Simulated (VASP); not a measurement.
TiC3:

```
Ti C
1.0
    -2.82284    2.82284    3.27619
     2.82284   -2.82284    3.27619
     2.82284    2.82284   -3.27619
Ti C
2 6
Direct
  0.00000 0.00000 0.00000
  0.50000 0.50000 0.00000
  0.63594 0.13594 0.77188
  0.13594 0.36406 0.50000
  0.36406 0.86406 0.22812
  0.86406 0.63594 0.50000
  0.25000 0.25000 0.00000
  0.75000 0.75000 0.00000
```

The cell was built by a generator and needn't be a form met in nature.

- Program: VASP 6.6.1
- Task: relaxation of cell and atoms
- Functional: PBE
- Potentials or basis: VASP PAW PBE potentials, release 64 (Ti_sv, C)
- Cutoff: 520 eV
- k mesh: 4 × 4 × 4
- Occupations: gaussian, width 0.15 eV
- Spin: no spin polarisation

At the start: pressure 17.4 GPa; volume 13.05 Å³/atom.

How do energy, volume and symmetry change on relaxing?

Over 15 steps the energy falls by 1783.6 meV/atom and the volume is 13.57 Å³/atom (+4.0 %); space group I4/mcm (No. 140, to 0.05 Å).

Step by step:
| step | energy change (eV) | largest force (eV/Å) | pressure (GPa) | volume (Å³) |
| --- | --- | --- | --- | --- |
| 1 | 0.0000 | 2.9529 | 17.38 | 104.42 |
| 2 | -8.3156 | 6.2285 | -13.89 | 121.09 |
| 3 | -8.3271 | 5.4590 | -12.58 | 119.00 |
| 4 | -11.3591 | 13.2708 | 16.59 | 106.65 |
| 5 | -10.0160 | 6.4918 | -11.91 | 115.67 |
| 6 | -11.7508 | 6.3668 | -10.02 | 113.00 |
| 7 | -13.1832 | 2.6928 | -3.06 | 109.82 |
| 8 | -13.2038 | 0.1746 | 1.27 | 108.81 |
| 9 | -13.2351 | 1.2719 | -0.83 | 109.27 |
| 10 | -13.8594 | 5.7752 | 7.05 | 107.45 |
| 11 | -13.9636 | 3.5179 | 4.02 | 108.01 |
| 12 | -14.2607 | 0.2885 | -0.27 | 108.57 |
| 13 | -14.2685 | 0.1585 | 0.18 | 108.51 |
| 14 | -14.2685 | 0.2192 | 0.27 | 108.50 |
| 15 | -14.2692 | 0.0532 | 0.05 | 108.55 |

Final structure:
```
Ti C
1.0
    -2.60872    2.60872    3.98772
     2.60872   -2.60872    3.98772
     2.60872    2.60872   -3.98772
Ti C
2 6
Direct
  0.00000 0.00000 0.00000
  0.50000 0.50000 0.00000
  0.58653 0.08653 0.67306
  0.08653 0.41347 0.50000
  0.41347 0.91347 0.32694
  0.91347 0.58653 0.50000
  0.25000 0.25000 0.00000
  0.75000 0.75000 0.00000
```

Caveat: the k mesh is coarse (spacing up to 0.39 Å⁻¹), so the values aren't converged.

The PBE cell relaxation behind this (8 atoms in its input) took 6 min on one MPI rank of Intel Xeon Platinum 8488C (Sapphire Rapids). The command was `mpirun -np 1 vasp_std > vasp.out`. The host was shared with other jobs.
